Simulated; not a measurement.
A relaxation computed with an electronic-structure code, from input to last step.

```yaml
crystal:
  lattice:
    - [4.1440004335, 0.0, 0.0]
    - [0.0, 4.1440004335, 0.0]
    - [0.0, 0.0, 5.6773990422]
  atoms:
    - { symbol: Te, position: [0.0, 0.0, 0.0] }
    - { symbol: Te, position: [0.5, 0.5, 0.0] }
    - { symbol: Ru, position: [0.0, 0.5, 0.2602] }
    - { symbol: Ru, position: [0.5, 0.0, 0.7398] }
basis:
  ecutwfc: 420
kpoints:
  mp_grid: { grid: [4, 4, 4] }
hamiltonian:
  xc: pbe
scf:
  occupations: { method: gaussian, width: 0.1 }
  lower_state_search: "off"
output:
  forces: true
  stress: true
  eigenvalues: true
relax:
  adjacent_minimum: "off"
  f_tol: 0.04
  max_steps: 70
  cell: { stress_tol: 0.4 }
```

```bash
dft run input.yaml --threads 1 --pin off --max-ram 2560MiB --backend cpu --events-out ev --progress --plain --runs-dir out
```

The calculation used an electronic-structure code, DFT PBE, scalar-relativistic, plane waves, PAW.

Of 21 frames 10 are shown, positions in Å and forces in eV/Å; the SCF threshold varies from step to step. Steps run on the plane waves of an earlier cell, with a Pulay correction in the pressure. The basis is chosen afresh for the last frame, the zero of the energies, and at times for earlier ones too; energy and pressure step there, also at an unchanged geometry. Here that happened at step 19 (-7 meV/atom, 0.8 GPa); the frames before carry an error of that size.

```xyz
4
Lattice="4.1440 0.0000 0.0000 0.0000 4.1440 0.0000 0.0000 0.0000 5.6774" Properties=species:S:1:pos:R:3:forces:R:3 pbc="T T T" step=1 free_energy_over_end_meV_per_atom=642.74 pressure_GPa=9.59
Te    0.0000    0.0000    0.0000    0.0000    0.0000    0.0000
Te    2.0720    2.0720    0.0000    0.0000    0.0000    0.0000
Ru    0.0000    2.0720    1.4773    0.0000    0.0000    0.8787
Ru    2.0720    0.0000    4.2001    0.0000    0.0000   -0.8787
4
Lattice="4.3945 0.0000 0.0000 0.0000 4.3945 0.0000 0.0000 0.0000 5.2309" Properties=species:S:1:pos:R:3:forces:R:3 pbc="T T T" step=3 free_energy_over_end_meV_per_atom=423.73 pressure_GPa=-1.44
Te    0.0000    0.0000    0.0000    0.0000    0.0000    0.0000
Te    2.1972    2.1972    0.0000    0.0000    0.0000    0.0000
Ru    0.0000    2.1972    1.4272    0.0000    0.0000   -0.0146
Ru    2.1972    0.0000    3.8036    0.0000    0.0000    0.0146
4
Lattice="4.4418 0.0000 0.0000 0.0000 4.4418 0.0000 0.0000 0.0000 4.6724" Properties=species:S:1:pos:R:3:forces:R:3 pbc="T T T" step=5 free_energy_over_end_meV_per_atom=304.48 pressure_GPa=-0.28
Te    0.0000    0.0000    0.0000    0.0000    0.0000    0.0000
Te    2.2209    2.2209    0.0000    0.0000    0.0000    0.0000
Ru    0.0000    2.2209    1.3774    0.0000    0.0000    0.6840
Ru    2.2209    0.0000    3.2949    0.0000    0.0000   -0.6840
4
Lattice="4.4647 0.0000 0.0000 0.0000 4.4647 0.0000 0.0000 0.0000 3.8444" Properties=species:S:1:pos:R:3:forces:R:3 pbc="T T T" step=8 free_energy_over_end_meV_per_atom=111.19 pressure_GPa=2.81
Te    0.0000    0.0000    0.0000    0.0000    0.0000    0.0000
Te    2.2324    2.2324    0.0000    0.0000    0.0000    0.0000
Ru    0.0000    2.2324    1.4322    0.0000    0.0000    0.5444
Ru    2.2324    0.0000    2.4122    0.0000    0.0000   -0.5444
4
Lattice="4.4972 0.0000 0.0000 0.0000 4.4972 0.0000 0.0000 0.0000 3.7349" Properties=species:S:1:pos:R:3:forces:R:3 pbc="T T T" step=10 free_energy_over_end_meV_per_atom=97.20 pressure_GPa=2.14
Te    0.0000    0.0000    0.0000    0.0000    0.0000    0.0000
Te    2.2486    2.2486    0.0000    0.0000    0.0000    0.0000
Ru    0.0000    2.2486    1.4565    0.0000    0.0000    0.3081
Ru    2.2486    0.0000    2.2784    0.0000    0.0000   -0.3081
4
Lattice="4.5674 0.0000 0.0000 0.0000 4.5674 0.0000 0.0000 0.0000 3.5959" Properties=species:S:1:pos:R:3:forces:R:3 pbc="T T T" step=12 free_energy_over_end_meV_per_atom=89.43 pressure_GPa=0.19
Te    0.0000    0.0000    0.0000    0.0000    0.0000    0.0000
Te    2.2837    2.2837    0.0000    0.0000    0.0000    0.0000
Ru    0.0000    2.2837    1.4896    0.0000    0.0000    0.0874
Ru    2.2837    0.0000    2.1063    0.0000    0.0000   -0.0874
4
Lattice="4.7016 0.0000 0.0000 0.0000 4.7016 0.0000 0.0000 0.0000 3.2396" Properties=species:S:1:pos:R:3:forces:R:3 pbc="T T T" step=14 free_energy_over_end_meV_per_atom=26.18 pressure_GPa=3.02
Te    0.0000    0.0000    0.0000    0.0000    0.0000    0.0000
Te    2.3508    2.3508    0.0000    0.0000    0.0000    0.0000
Ru    0.0000    2.3508    1.4852    0.0000    0.0000    0.4445
Ru    2.3508    0.0000    1.7544    0.0000    0.0000   -0.4445
4
Lattice="4.7523 0.0000 0.0000 0.0000 4.7523 0.0000 0.0000 0.0000 3.2186" Properties=species:S:1:pos:R:3:forces:R:3 pbc="T T T" step=17 free_energy_over_end_meV_per_atom=8.23 pressure_GPa=-0.41
Te    0.0000    0.0000    0.0000    0.0000    0.0000    0.0000
Te    2.3761    2.3761    0.0000    0.0000    0.0000    0.0000
Ru    0.0000    2.3761    1.5806    0.0000    0.0000    0.0886
Ru    2.3761    0.0000    1.6380    0.0000    0.0000   -0.0886
4
Lattice="4.7404 0.0000 0.0000 0.0000 4.7404 0.0000 0.0000 0.0000 3.2251" Properties=species:S:1:pos:R:3:forces:R:3 pbc="T T T" step=19 free_energy_over_end_meV_per_atom=0.67 pressure_GPa=0.90
Te    0.0000    0.0000    0.0000    0.0000    0.0000    0.0000
Te    2.3702    2.3702    0.0000    0.0000    0.0000    0.0000
Ru    0.0000    2.3702    1.6110    0.0000    0.0000    0.0052
Ru    2.3702    0.0000    1.6142    0.0000    0.0000   -0.0052
4
Lattice="4.7600 0.0000 0.0000 0.0000 4.7600 0.0000 0.0000 0.0000 3.2162" Properties=species:S:1:pos:R:3:forces:R:3 pbc="T T T" step=21 free_energy_over_end_meV_per_atom=0.00 pressure_GPa=0.09
Te    0.0000    0.0000    0.0000    0.0000    0.0000    0.0000
Te    2.3800    2.3800    0.0000    0.0000    0.0000    0.0000
Ru    0.0000    2.3800    1.6080    0.0000    0.0000    0.0002
Ru    2.3800    0.0000    1.6081    0.0000    0.0000   -0.0002
```

The start puts this composition into another compound's structure type, which needn't suit it. At the end the space group is P4/mmm (tolerance 0.05 Å).

The run took 66 s on 1 thread of Intel(R) Xeon(R) Platinum 8488C (Sapphire Rapids), on a shared host, peak memory 0.45 GiB.

The k mesh is coarse.